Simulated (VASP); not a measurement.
Input of a VASP 6.6.1 run:

INCAR

```
SYSTEM = SnS
PREC = Accurate
ENCUT = 600
EDIFF = 1E-6
ISMEAR = -1
SIGMA = 0.05
LREAL = .False.
LASPH = .True.
NELM = 60
ALGO = Normal
ISIF = 3
LWAVE = .False.
LCHARG = .False.
GGA = RE
LUSE_VDW = .True.
AGGAC = 0.0
IBRION = 2
NSW = 60
EDIFFG = -0.01
```

File KPOINTS:

```
regular mesh
0
Gamma
  7 7 7
  0 0 0
```

The input POSCAR:

```
SnS
1.0
    3.6631762100      0.0000000000      0.0000000000
    0.0000000000      3.6631762100      0.0000000000
    0.0000000000      0.0000000000      3.6631762100
Sn S
1 1
Direct
    0.0000000000      0.0000000000      0.0000000000
    0.5000000000      0.5000000000      0.5000000000
```

Potentials or basis: VASP PAW PBE potentials, release 64 (Sn_d, S).

The run is started by

```sh
$ cat potpaw_PBE.64/Sn_d/POTCAR potpaw_PBE.64/S/POTCAR > POTCAR
$ mpirun -np 1 vasp_std > vasp.out
```

Problem. Estimate the space group after relaxing (to 0.05 Å).

Solution. Pm-3m (No. 221).

Problem. What does it give for the band gap on the k mesh?

Solution. None (metal or under the smearing width).

Step by step:
```
step  energy change (eV)  largest force (eV/Å)  pressure (GPa)  volume (Å³)
   1              0.0000                0.0000           -1.07        49.16
   2             -0.0037                0.0000            0.06        48.00
```

Caveat: the PAW data sets were made with another functional, which shifts forces and pressure a little.

Timing: the vdW-DF cell relaxation behind this (2 atoms in its input) took 2 min (wall time) on one MPI rank of AMD EPYC 7571. The host was shared with other jobs.
